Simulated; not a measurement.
**What a trial cell of Cs2H6Pt relaxes into**

These are results of DFT PBE, scalar-relativistic, plane waves, PAW, not measurements. Cutoff 420 eV, Γ-centred k mesh, Gaussian smearing, no spin polarisation in the final step.

The start puts Cs2H6Pt on the sites of a reported K2TeCl6 cell (I4/mmm, No. 139), with Pt in place of Te, Cs in place of K, H in place of Cl, at a guessed volume.

```yaml
crystal:
  lattice:
    - [-3.18375, 3.18375, 4.50255]
    - [3.18375, -3.18375, 4.50255]
    - [3.18375, 3.18375, -4.50255]
  atoms:
    - { symbol: Cs, position: [0.25000, 0.75000, 0.50000] }
    - { symbol: Cs, position: [0.75000, 0.25000, 0.50000] }
    - { symbol: H, position: [0.25000, 0.25000, 0.00000] }
    - { symbol: H, position: [0.75000, 0.75000, 0.00000] }
    - { symbol: H, position: [0.25100, 0.25100, 0.50200] }
    - { symbol: H, position: [0.25100, 0.74900, 0.00000] }
    - { symbol: H, position: [0.74900, 0.74900, 0.49800] }
    - { symbol: H, position: [0.74900, 0.25100, 0.00000] }
    - { symbol: Pt, position: [0.00000, 0.00000, 0.00000] }
```

Cell and atoms relax at zero pressure; the relaxation can't lower the symmetry of the start. After a coarse first stage the cell is made exact in the group found at 0.06 Å.

Formation energies are uncorrected and refer to the elements' standard structures at the same level (H₂ as a molecule).

(1) Which crystal results?

(2) What are its volume, energy, density and gap?

Results:

(1) It ends in Fm-3m (No. 225). Conventional cell: a = 9.077 Å. Around Cs lie 12 H at 3.27 Å; around H lie 1 Pt at 1.65 Å; around Pt lie 6 H at 1.65 Å.

```xyz
9
Lattice="0.0000 4.5384 4.5384 4.5384 0.0000 4.5384 4.5384 4.5384 0.0000" Properties=species:S:1:pos:R:3 pbc="T T T"
Cs    2.2692    2.2692    2.2692
Cs    6.8076    6.8076    6.8076
H     4.5384    4.5384    1.6540
H     4.5384    4.5384    7.4228
H     4.5384    1.6540    4.5384
H     7.4228    4.5384    4.5384
H     4.5384    7.4228    4.5384
H     1.6540    4.5384    4.5384
Pt    0.0000    0.0000    0.0000
```

(2) The volume per atom is 20.77 Å³, the density is 4.15 g/cm³ and the energy over the elements is -0.400 eV/atom. The gap on the 4×4×4 mesh is 3.93 eV.

The final run used a 4×4×4 mesh on its 9-atom cell and 0.02 eV smearing. Spin–orbit coupling is left out. A structure relaxed within its symmetry needn't be a true minimum. The steps took about 40 core-seconds in all.

Cost: 3 runs of about 0.7 core-minutes in all, on Arm Neoverse V2 (shared hosts).